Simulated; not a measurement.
The cell is WTe2 (2H monolayer); cell and atoms were relaxed with r2SCAN. The sheet's in-plane cell has a = 3.560 Å, b = 3.560 Å (γ = 120.0°), and its outermost atoms lie 3.59 Å apart along the normal. Around W lie 6 Te at 2.73 Å; around Te lie 3 W at 2.73 Å.

3 runs of the program on this cell differ in the functional (and in the settings that go with it). Levels are in eV from each run's valence top; v1 is the last filled band, c1 the first empty one.

Run A, mean stress -1.8 N/m (compression positive):

| point | v5 | v3 | v1 | c1 | c2 | c3 |
| --- | --- | --- | --- | --- | --- | --- |
| Γ | -2.30 | -1.16 | -0.57 | 4.29 | 4.29 | 4.63 |
| M | -4.22 | -2.13 | -0.78 | 2.87 | 3.29 | 4.24 |
| K | -4.67 | -3.67 | 0.00 | 2.05 | 3.34 | 4.18 |

Run B, mean stress -3.5 N/m (compression positive):

| point | v5 | v3 | v1 | c1 | c2 | c3 |
| --- | --- | --- | --- | --- | --- | --- |
| Γ | -1.87 | -0.94 | -0.43 | 3.05 | 3.05 | 3.34 |
| M | -3.56 | -1.71 | -0.55 | 1.68 | 2.01 | 2.93 |
| K | -4.01 | -3.10 | 0.00 | 1.01 | 2.15 | 2.84 |

Run C, mean stress 0.0 N/m (compression positive):

| point | v5 | v3 | v1 | c1 | c2 | c3 |
| --- | --- | --- | --- | --- | --- | --- |
| Γ | -2.02 | -1.06 | -0.48 | 3.17 | 3.17 | 3.48 |
| M | -3.83 | -1.91 | -0.71 | 1.80 | 2.16 | 3.25 |
| K | -4.27 | -3.37 | 0.00 | 1.11 | 2.30 | 3.00 |

Problem. Match the runs to LDA, r2SCAN, PBE0.

Solution. A is PBE0, B is LDA, C is r2SCAN. In order of the gap: LDA 1.01, r2SCAN 1.11, PBE0 2.05 eV. The stress vanishes for r2SCAN, which relaxed the cell.

(Simulation; spin polarisation is off.)

Spin-orbit coupling is left out, which matters wherever the heavy atoms make up the band edges.

The program warns that its thresholds are loose for a hybrid's stress.

The meshes of the hybrids are coarse, so their gaps aren't converged to the digits shown.

Wall time of the runs with 3 atoms in the input: LDA single point, 8 s on 2 threads; r2SCAN relaxation, 9.7 s on one NVIDIA H100 GPU, with 2 threads; PBE band structure, 9.9 s on 2 threads; r2SCAN single point, 18 s on 2 threads; PBE relaxation, 18 s on one NVIDIA H100 GPU, with 2 threads; PBE0 single point, 28 s on one NVIDIA H100 GPU, with 2 threads. They ran on 2 threads of AMD EPYC 7R13 (Zen 3), plus one NVIDIA H100 GPU for 3 of the runs. The times give a sense of scale, and aren't a controlled comparison. The hosts were shared, so the times are rough. The program was a development build.
